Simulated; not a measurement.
GaAs in the zincblende structure, relaxed with r2SCAN in a plane-wave code: the symmetry is F-43m (No. 216, cubic); conventional cell a = 5.666 Å, 22.74 Å³ an atom. Around Ga lie 4 As at 2.45 Å; around As lie 4 Ga at 2.45 Å. The cell was then strained (x, y and z are the cube axes), with the atoms relaxed again; stress is positive in compression. The values are computed, spin-unpolarised, and not measurements.

- Uniaxial -1.0 % along z, other directions held: r2SCAN's stress changes by +1.19 GPa along the strain and +0.52 GPa across it.
- Isotropic -1.0 % on every length: the pressure changes by +2.34 GPa, and the HSE06 gap (Γ) goes from 1.364 to 1.622 eV.
- Epitaxial strain of -1.0 % in the (001) plane: the free normal strain is +0.86 % and the in-plane stress changes by +1.29 GPa.
- In that film r2SCAN's threefold valence top at Γ splits as 2+1 from the top, by 0.115 eV.
- Uniaxial strain of +1.11 % along [111], atoms relaxed: the xy stress changes by -0.439 GPa.
- That strain splits the valence top at Γ by 0.084 eV (r2SCAN).

Q: Estimate C₁₁, C₁₂ and the bulk modulus from the uniaxial step.

A: With compression positive, C₁₁ ≈ −Δσ∥/ε = (-1.19)/(-0.0100) = 119 GPa and C₁₂ ≈ (-0.52)/(-0.0100) = 52 GPa; B = (C₁₁ + 2C₁₂)/3 = 74 GPa. A one-sided step carries third-order terms: it reads high by some per cent.

Q: What bulk modulus does the isotropic step give?

A: Δ ln V = 3 ln(0.9900) = -0.0302, so B ≈ −ΔP/Δ ln V = 78 GPa, against 74 GPa from C₁₁ and C₁₂; one-sided steps of finite size carry third-order terms.

Q: Give the volume deformation potential of that gap and its pressure coefficient.

A: a_V = ΔE_g/Δ ln V = (+0.258)/(-0.0302) = -8.56 eV; dE_g/dP = −a_V/B = +110 meV/GPa, with HSE06's gap and r2SCAN's modulus.

Q: What do the film's normal strain and stress say about the elastic constants?

A: ε⊥/ε∥ = (+0.0086)/(-0.0100) = -0.86, which linear elasticity sets to −2C₁₂/C₁₁ = -0.87 from the uniaxial step. The biaxial modulus is M = −Δσ/ε∥ = 129 GPa (C₁₁ + C₁₂ − 2C₁₂²/C₁₁ = 126 GPa).

Q: How much elastic energy does the film store, with 22.74 Å³ an atom?

A: u = M ε∥² = −Δσ ε∥ = -1.29 × (-0.0100) = 0.0129 GPa, and 1 GPa Å³ is 6.2415 meV: 1.83 meV an atom. The total energies of the two runs differ by 1.83 meV an atom.

Q: Extract the shear deformation potential b.

A: Without spin-orbit coupling the splitting is 3|b| |ε_zz − ε_xx| = 3|b| × 0.0186, so |b| = 0.115/0.0558 = 2.06 eV.

Q: Estimate C₄₄.

A: A strain ε along [111] has ε_xy = ε/3 = +0.00370, an engineering shear of 2ε/3, so C₄₄ ≈ −Δσ_xy/(2ε/3) = 59 GPa, atoms relaxed.

Q: Extract the deformation potential d.

A: Without spin-orbit coupling the splitting is 3√3 |d| ε_xy = √3 |d| |ε|, so |d| = 0.084/(1.732 × 0.0111) = 4.37 eV.

The runs are scalar-relativistic, without spin-orbit coupling.

The meshes of the hybrids are coarse, so their gaps aren't converged to the digits shown.

Wall times with 2 atoms in the input: r2SCAN single point (5 runs), 2.2 to 4.3 s each on 2 to 4 threads; HSE06 single point (2 runs), 21 to 25 s each on one NVIDIA H100 GPU, with 2 threads. They ran on 2 to 4 threads of AMD EPYC 7R13 (Zen 3), where recorded, plus one NVIDIA H100 GPU for 2 of the runs. This isn't a like-for-like benchmark. Some hosts were shared with other jobs. The program was a development build.
